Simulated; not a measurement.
BaAl4-type EuGa4

The computed numbers are results of PBE+U (U_eff = 5 eV on Eu 4f), scalar-relativistic (collinear spin) in a plane-wave PAW code at 420 eV, Γ-centred 8×8×8 mesh, 0.05 eV Gaussian smearing; PAW files: the program's generated set soft_2.

```cif
data_structure
_symmetry_space_group_name_H-M 'I4/mmm'
_symmetry_Int_Tables_number 139
_cell_length_a 4.4408
_cell_length_b 4.4408
_cell_length_c 10.7783
_cell_angle_alpha 90.000
_cell_angle_beta 90.000
_cell_angle_gamma 90.000
_cell_volume 212.56
loop_
_atom_site_label
_atom_site_type_symbol
_atom_site_symmetry_multiplicity
_atom_site_Wyckoff_symbol
_atom_site_fract_x
_atom_site_fract_y
_atom_site_fract_z
_atom_site_occupancy
Eu1 Eu 2 a 0.00000 0.00000 0.00000 1
Ga1 Ga 4 d 0.00000 0.50000 0.25000 1
Ga2 Ga 4 e 0.00000 0.00000 0.38322 1
```

The start was a prototype's sites filled with these elements; the Crystallography Open Database holds the compound in this structure.

Magnetic state: ferromagnetic, site spin moments Eu 6.95 μB.

The pressure at this geometry is -0.1 GPa.

**Question.** Which orbitals carry the states at the Fermi level, and how many states are there?

**Answer.** Within 0.1 eV of it: Ga 4p 63 %, Eu 5d 18 %, Ga 4s 15 % (shares among the projected shells). The density of states at the Fermi level is about 0.92 states/eV per cell, averaged over 0.3 eV.

Density of states (tetrahedra, averaged over 0.3 eV; states/eV per cell of 5 atoms; energy in eV from the Fermi level; projections on Löwdin-orthogonalised atomic orbitals, summed over sites):

```tsv
E	total	Ga 4p	Eu 4f up	Ga 4s	Eu 5d up	Eu 5d down
-7.60	1.7	0.6	0.0	0.9	0.1	0.1
-7.30	1.3	0.5	0.0	0.6	0.1	0.1
-7.00	1.1	0.4	0.0	0.5	0.1	0.1
-6.70	0.7	0.3	0.0	0.4	0.0	0.0
-6.40	0.6	0.2	0.0	0.3	0.0	0.0
-6.10	1.1	0.4	0.0	0.5	0.0	0.0
-5.80	1.5	0.6	0.0	0.7	0.1	0.0
-5.50	1.9	0.8	0.0	0.9	0.1	0.1
-5.20	1.5	0.7	0.0	0.7	0.0	0.0
-4.90	1.0	0.5	0.0	0.5	0.0	0.0
-4.60	0.9	0.4	0.0	0.4	0.0	0.0
-4.30	1.0	0.5	0.0	0.4	0.0	0.0
-4.00	1.3	0.6	0.0	0.5	0.1	0.0
-3.70	1.2	0.6	0.0	0.4	0.0	0.0
-3.40	1.2	0.8	0.0	0.3	0.0	0.0
-3.10	1.7	1.2	0.1	0.2	0.0	0.0
-2.80	1.6	1.2	0.1	0.2	0.0	0.0
-2.50	2.6	1.7	0.4	0.2	0.1	0.1
-2.20	6.1	2.5	3.0	0.2	0.2	0.1
-1.90	20.3	1.8	17.8	0.2	0.2	0.2
-1.60	3.6	1.8	1.1	0.2	0.2	0.2
-1.30	2.5	1.5	0.3	0.2	0.2	0.2
-1.00	2.0	1.3	0.1	0.2	0.2	0.1
-0.70	1.9	1.3	0.1	0.2	0.2	0.1
-0.40	1.3	0.9	0.0	0.1	0.1	0.1
-0.10	0.9	0.6	0.0	0.1	0.1	0.1
0.20	1.3	0.7	0.0	0.2	0.1	0.1
0.50	2.1	1.0	0.0	0.5	0.4	0.1
0.80	2.6	1.0	0.0	0.7	0.4	0.3
1.10	2.7	1.1	0.0	0.7	0.4	0.3
1.40	2.2	0.9	0.0	0.5	0.4	0.3
1.70	2.9	1.1	0.0	0.6	0.6	0.3
2.00	3.1	1.2	0.0	0.5	0.7	0.4
2.30	2.7	1.0	0.0	0.3	0.5	0.5
2.60	2.9	1.1	0.0	0.4	0.7	0.4
2.90	2.9	1.2	0.0	0.4	0.5	0.5
```

For elements this heavy, spin–orbit coupling would shift levels and gaps; it isn't included here. Site moments are of spin, integrated over atomic spheres. Only parallel moments were tried, so the real magnetic order may be another.

Of two timed runs behind this (inputs of 5 atoms), the shorter took 11 s of wall time and the longer 55 s, on 4 threads of Arm Neoverse V2. Among them: PBE+U single point, 11 s. Launch command: `dft run input.yaml --threads 4 --pin off --max-ram 7168MiB --backend cpu --events-out ev --progress --plain --runs-dir out`. The hosts were shared, so the times are rough. The program was a development build.
